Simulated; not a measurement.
**Relaxing Ti4BeP**

These are results of DFT PBE, scalar-relativistic, plane waves, PAW, not measurements. Cutoff 420 eV, Γ-centred k mesh, Gaussian smearing, no spin polarisation in the final step.

Ti4BeP was placed on the zircon structure type (I4_1/amd, No. 141), with Be in place of Zr, P in place of Si, Ti in place of O, at a guessed volume.

```xyz
12
Lattice="-3.7346 3.7346 3.3819 3.7346 -3.7346 3.3819 3.7346 3.7346 -3.3819" Properties=species:S:1:pos:R:3 pbc="T T T"
Ti    3.7346    2.3580   -1.2101
Ti    5.1112    0.0000    0.4809
Ti    0.0000    1.3766    2.1719
Ti    2.3580    0.0000    0.4809
Ti    3.7346    1.3766    2.9010
Ti    1.3766    0.0000    4.5920
Ti    3.7346   -1.3766    2.9010
Ti    2.3580    3.7346    1.2101
Be    0.0000    3.7346    1.6910
Be    0.0000    0.0000    0.0000
P     3.7346    0.0000    1.6910
P     0.0000    0.0000    3.3819
```

Steps on the 4×4×4 mesh (12 atoms). 10 of 10 steps are shown, and the free energy counts from the last. Trial steps that were taken back and renewals of the plane-wave basis can be among the rows.

| step | ΔF (meV/atom) | V (Å³/atom) | P (GPa) | largest force component (eV/Å) |
| --- | --- | --- | --- | --- |
| 1 | 1559.7 | 15.72 | 50.11 | 10.066 |
| 2 | 271.1 | 17.15 | 16.04 | 2.511 |
| 3 | 69.0 | 18.25 | 6.30 | 0.838 |
| 4 | 18.7 | 18.92 | 1.42 | 0.189 |
| 5 | 12.6 | 19.11 | -0.50 | 0.161 |
| 6 | 11.6 | 18.93 | 0.03 | 0.035 |
| 7 | 2.6 | 18.93 | 0.85 | 0.040 |
| 8 | 0.4 | 18.96 | 0.26 | 0.023 |
| 9 | 0.0 | 18.93 | -0.02 | 0.009 |
| 10 | 0.0 | 18.93 | -0.01 | 0.009 |

A final relaxation ran on a 8×8×8 mesh. The relaxed crystal, I4_1/amd (No. 141):

Space group I4_1/amd:1 (No. 141). a = 7.472 Å, b = 7.472 Å, c = 8.154 Å, α = 90.00°, β = 90.00°, γ = 90.00°
| atom | site | symmetry | x | y | z |
| --- | --- | --- | --- | --- | --- |
| Ti | 16h | .m. | 0.5000 | 0.3023 | 0.7759 |
| Be | 4a | -4m2 | 0.0000 | 0.5000 | 0.2500 |
| P | 4b | -4m2 | 0.5000 | 0.0000 | 0.2500 |

For Ti4BeP, the volume per atom is 18.97 Å³ and the density is 3.38 g/cm³. The energy over the elements is 0.27 eV/atom. The gap on the 8×8×8 mesh is 0 eV (a metal).

Energies over the elements count from the elements' standard structures at the same level, with no empirical corrections.

The final run used a 8×8×8 mesh on its 12-atom cell and 0.10 eV smearing. For metals, differences of a few meV/atom aren't resolved.

Symmetry constrained the relaxation, so the result can be a saddle point.

Cost: 3 runs of about 8.2 core-minutes in all, on Arm Neoverse V1 (shared hosts).